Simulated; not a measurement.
# Cutoff convergence: LaN

System: LaN (rock salt type, first atom moved by 0.06 Å along [111]), 2 atoms in the cell.

```xyz
2
Lattice="0.0000 2.6600 2.6600 2.6600 0.0000 2.6600 2.6600 2.6600 0.0000" Properties=species:S:1:pos:R:3 pbc="T T T"
La    0.0346    0.0346    0.0346
N     2.6600    2.6600    2.6600
```

Computed with an electronic-structure code, HSE06, plane waves, PAW datasets (generated soft set 1).

Exchange singularity: Wigner-Seitz; k-mesh 4×4×4 Γ-centred; Fermi–Dirac smearing of 0.05 eV; no spin polarisation; no spin–orbit coupling.

At 560 eV the pressure at a fixed basis is -2.31 GPa. Another run of the series gave -11.64 GPa at a fixed basis and an energy +200.2 meV/atom from the top run.

(1) Which cutoff did it use?
A. 420 eV
B. 320 eV
C. 480 eV
D. 280 eV
E. 380 eV
F. 340 eV
G. 300 eV

Answers

(1) D. The series:

| cutoff (eV) | E − E(top) (meV/atom) | pressure at fixed basis (GPa) | corrected pressure (GPa) | rms force change (meV/Å) |
| --- | --- | --- | --- | --- |
| 280 | 200.2 | -11.64 | -2.06 | 19.8 |
| 300 | 104.2 | -7.91 | -2.34 | 10.7 |
| 320 | 58.5 | -5.83 | -2.24 | 3.0 |
| 340 | 28.9 | -4.28 | -2.31 | 6.5 |
| 380 | 6.1 | -2.83 | -2.33 | 0.1 |
| 420 | 1.3 | -2.41 | -2.30 | 0.3 |
| 480 | 0.3 | -2.30 | -2.29 | 0.1 |
| 560 | 0.0 | -2.31 | -2.29 | 0.0 |

Where the force pushes the moved atom further off its site, the soft mode may be real or faked by the k-mesh. The k-mesh is modest, so these values aren't fully converged in k.
